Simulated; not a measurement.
Structure optimisation: strontium, omega (AlB2-type)

All numbers below come from DFT, RPBE, plane waves (420 eV) with PAW, scalar-relativistic. (PAW data from PBE, frozen cores regenerated.)

k-point mesh 6×6×8, Fermi-Dirac smearing 0.1 eV, no spin polarisation. Cell and atoms relax.

Starting structure:

```
Sr
1.0
     6.82751    0.00000    0.00000
    -3.41376    5.91280    0.00000
     0.00000    0.00000    4.18527
Sr
3
Direct
  0.00000 0.00000 0.00000
  0.33333 0.66667 0.50000
  0.66667 0.33333 0.50000
```

Task: What cell does the relaxation end in?

Result: P6/mmm with a = 6.985 Å, c = 4.188 Å (c/a = 0.599); 58.99 Å³ per atom against 56.32 at the start (4.7 %).

Task: How much energy does the relaxation gain?

Result: 6.4 meV per atom.

Time and hardware: the RPBE relaxation behind this (3 atoms in its input) took 17 s (wall time) on 2 threads (processor not recorded). The program was a development build.
